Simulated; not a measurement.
Theory: DFT PBE, scalar-relativistic, plane waves, PAW. Settings: cutoff 420 eV, Γ-centred meshes spaced at most about 0.3 Å⁻¹, and about 0.25 Å⁻¹ or finer for metals (2π included), Gaussian smearing. No spin polarisation.

Temperature and zero-point effects are left out.

Two forms of SiB2 were relaxed alike.

1.

```
CELL_PARAMETERS angstrom
2.90985 0.00000 0.00000
-1.45493 2.52001 0.00000
0.00000 0.00000 3.49336
ATOMIC_POSITIONS crystal
Si 0.00000 0.00000 0.00000
B 0.33333 0.66667 0.57652
B 0.66667 0.33333 0.42348
```

2.

```
CELL_PARAMETERS angstrom
3.19338 1.84370 4.54044
-3.19338 1.84370 4.54044
0.00000 -3.68740 4.54044
ATOMIC_POSITIONS crystal
Si 0.73247 0.73247 0.73247
Si 0.34140 0.34140 0.34140
Si 0.72364 0.18630 0.72364
Si 0.72364 0.72364 0.18630
Si 0.18630 0.72364 0.72364
B 0.87587 0.33280 0.87587
B 0.33280 0.87587 0.87587
B 0.87587 0.87587 0.33280
B 0.13659 0.66106 0.13659
B 0.13659 0.13659 0.66106
B 0.66106 0.13659 0.13659
B 0.49345 0.49345 0.49345
B 0.18084 0.18084 0.91862
B 0.91862 0.18084 0.18084
B 0.18084 0.91862 0.18084
```

**Question.** Which would you expect to be lower, and how large is the difference?

**Answer.** Cell 2 is lower, by 48 meV/atom. Cell 1 has space group P-3m1 (No. 164), 8.5 Å³/atom and no gap on its mesh; cell 2 has space group R3m (No. 160), 10.7 Å³/atom and no gap. Counting B atoms around Si (those within 1.25 times the shortest such distance or 1.15 times the sum of covalent radii; a plus sign parts nearer from farther groups; a slash parts the counts of unlike sites), cell 1 has Si 6+6 and cell 2 has Si 3/4. Cell 1 holds B–B nets (shortest 1.76 Å); cell 2 holds B–B units of three or more atoms (shortest 1.67 Å). The lower one is the more open, so pressure narrows the difference. Even the lower one lies +0.41 eV/atom against the reference forms of the elements (uncorrected), so neither is stable at this level. In cell 1, around Si lie 6 B at 2.24 Å and 6 B at 2.62 Å; B is surrounded by 3 B at 1.76 Å and 3 Si at 2.24 Å. In cell 2, around Si on a site of symmetry 3m lie 3 B at 2.07 Å; Si on a second site of symmetry 3m has 4 B at 1.98–2.07 Å; B on a site of symmetry m has 2 B at 1.71 Å, 2 B at 1.85 Å and 2 Si at 2.05–2.07 Å; 4 more sites not described. Both come from invented guesses.

Cells relaxed within their symmetry can be saddle points.
